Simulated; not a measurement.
# Structure search: one B2N candidate

Method: DFT PBE, scalar-relativistic, plane waves, PAW. Cutoff 420 eV, Gaussian smearing, Γ-centred meshes. Cell and atoms relax first on a coarse mesh, the cell is then made exact in the group found at 0.06 to 0.08 Å, and last on a converged mesh; the steps can't lower the symmetry of their start. No spin polarisation.

The guess for B2N was proposed by analogy with related compounds (P-3m1, No. 164). Its size is a guess.

```
B N
1.0
     2.72779    0.00000    0.00000
    -1.36390    2.36234    0.00000
     0.00000    0.00000    6.87154
B N
4 2
Direct
  0.00000 0.00000 0.87500
  0.00000 0.00000 0.12500
  0.33333 0.66667 0.54170
  0.66667 0.33333 0.45830
  0.33333 0.66667 0.79170
  0.66667 0.33333 0.20830
```

Formation energies are uncorrected and refer to the elements' standard structures at the same level (N₂ as a molecule).

Question: Where does the relaxation end?

Answer: The symmetry stays P-3m1 (No. 164). The volume per atom shrinks by 10.6 %, from 7.4 to 6.6 Å³. The shortest distance goes from 1.68 Å (B–N and B–B) to 1.47 Å (B–N). Conventional cell: a = 2.582 Å, c = 6.853 Å. Around B on its first site lie 3 N at 1.60 Å and 1 B at 1.75 Å; around B on its second site lie 1 N at 1.47 Å and 3 B at 1.79 Å; N has 1 B at 1.47 Å and 3 B at 1.60 Å.

```
B N
1.0
     2.58227    0.00000    0.00000
    -1.29114    2.23631    0.00000
     0.00000    0.00000    6.85258
B N
4 2
Direct
  0.00000 0.00000 0.87267
  0.00000 0.00000 0.12733
  0.33333 0.66667 0.57244
  0.66667 0.33333 0.42756
  0.33333 0.66667 0.78697
  0.66667 0.33333 0.21303
```

Question: How does it come out in energy, and is it a metal?

Answer:

| Property | Result |
| --- | --- |
| Formation energy | −0.43 eV/atom |
| Gap on the 12×12×6 mesh of the 6-atom cell | 0 eV (a metal) |

The last run used Gaussian smearing of 0.10 eV. The cell is a metal run without spin; a magnetic state may lie lower. A structure relaxed within its symmetry needn't be a true minimum. Another cell of the same search, in P1, lies 115 meV/atom lower, so this cell isn't the stable form at this level.

Wall-clock times, where recorded: PBE single point (2 runs, 6 atoms), 1.4 s each; PBE cell relaxation (3 runs, 6 to 12 atoms), 4 s to 9.8 min each. They ran on one thread of AMD EPYC 9R45 (Zen 5). Launch command: `dft run input.yaml --threads 1 --pin off --max-ram 2560MiB --backend cpu --events-out ev --progress --plain --runs-dir out`. The times give a sense of scale, and aren't a controlled comparison. The hosts were shared with other jobs. The program was a development build.
